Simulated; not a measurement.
All numbers below come from DFT PBE, scalar-relativistic, plane waves, PAW. All cells share a 420 eV cutoff and Γ-centred k meshes spaced at most about 0.3 Å⁻¹ (about 0.25 or finer for metals, 2π included). No spin polarisation.

Temperature and zero-point effects are left out.

Task: Order these relaxed structures of Hf5Te by energy, lowest first, with the energy over the lowest of them.
A.

```cif
data_structure
_symmetry_space_group_name_H-M 'R-3m:H'
_symmetry_Int_Tables_number 166
_cell_length_a 5.8666
_cell_length_b 5.8666
_cell_length_c 13.8842
_cell_angle_alpha 90.000
_cell_angle_beta 90.000
_cell_angle_gamma 120.000
_cell_volume 413.84
loop_
_atom_site_label
_atom_site_type_symbol
_atom_site_symmetry_multiplicity
_atom_site_Wyckoff_symbol
_atom_site_fract_x
_atom_site_fract_y
_atom_site_fract_z
_atom_site_occupancy
Hf1 Hf 6 c 0.33333 0.66667 0.78180 1
Hf2 Hf 9 e 0.50000 0.50000 0.00000 1
Te1 Te 3 b 0.33333 0.66667 0.16667 1
```

B.

```cif
data_structure
_symmetry_space_group_name_H-M 'P6/mmm'
_symmetry_Int_Tables_number 191
_cell_length_a 5.9756
_cell_length_b 5.9756
_cell_length_c 4.9085
_cell_angle_alpha 90.000
_cell_angle_beta 90.000
_cell_angle_gamma 120.000
_cell_volume 151.79
loop_
_atom_site_label
_atom_site_type_symbol
_atom_site_symmetry_multiplicity
_atom_site_Wyckoff_symbol
_atom_site_fract_x
_atom_site_fract_y
_atom_site_fract_z
_atom_site_occupancy
Hf1 Hf 3 g 0.50000 0.00000 0.50000 1
Hf2 Hf 2 c 0.33333 0.66667 0.00000 1
Te1 Te 1 a 0.00000 0.00000 0.00000 1
```

Result: A (0 meV/atom), B (572 meV/atom). Forms: A R-3m; B CaCu5 type, P6/mmm. Counting Hf atoms around Te (those within 1.25 times the shortest such distance or 1.15 times the sum of covalent radii; a plus sign parts nearer from farther groups): A has Te 6+6; B has Te 6+12. Both come from invented guesses.

Spin–orbit coupling, which can matter for Hf and Te, is left out. Cells relaxed within their symmetry can be saddle points. Some candidate types were left out of the draw beforehand, so a known form may be missing.
